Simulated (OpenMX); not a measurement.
Runs of OpenMX 3.8.5 on GePd. Symmetry: Pm-3m, No. 221, cubic system. Conventional cell: a = 3.172 Å, b = 3.172 Å, c = 3.172 Å, α = 90.00°, β = 90.00°, γ = 90.00°. Around Ge (site symmetry m-3m) lie 8 Pd at 2.75 Å. Pd (site symmetry m-3m) has 8 Ge at 2.75 Å as nearest neighbours. The cell was built by a generator and needn't be a form met in nature.

```csv
level,gap on the mesh (eV),pressure (GPa)
PBE+D4,none,-1.4
PBE+D3(BJ),none,-2.6
PBE,none,2.8
PBE+D3,none,(a)
```

Alike in all rows: task single point; potentials or basis OpenMX 2013 PBE set, Ge7.0-s3p2d2, Pd7.0-s3p2d2, grid cutoff 400 Ry; no spin polarisation; cell as given; k mesh 7 × 7 × 7; smearing fermi-dirac 0.05 eV.

Q: Estimate the missing entries.

A: (a) -1.7.

Caveats: the basis of atomic orbitals isn't converged, which shifts pressures, moduli and gaps; pairwise dispersion overbinds metals, which lowers pressure and volume (some runs).

A k mesh can miss the band edges, and the runs leave out spin-orbit coupling on Ge, Pd.

A gap of «none» marks a metal or a gap under the smearing width.

Wall-clock times with 2 atoms in the input: PBE single point, 2.7 min; PBE+D3(BJ) single point, 2.7 min; PBE+D4 single point, 2.7 min; PBE+D3 single point, 2.7 min. They ran on one thread of Intel Xeon 6975P-C (Granite Rapids). Each time covers all that its run computed. The hosts were shared with other jobs, which can slow a run.
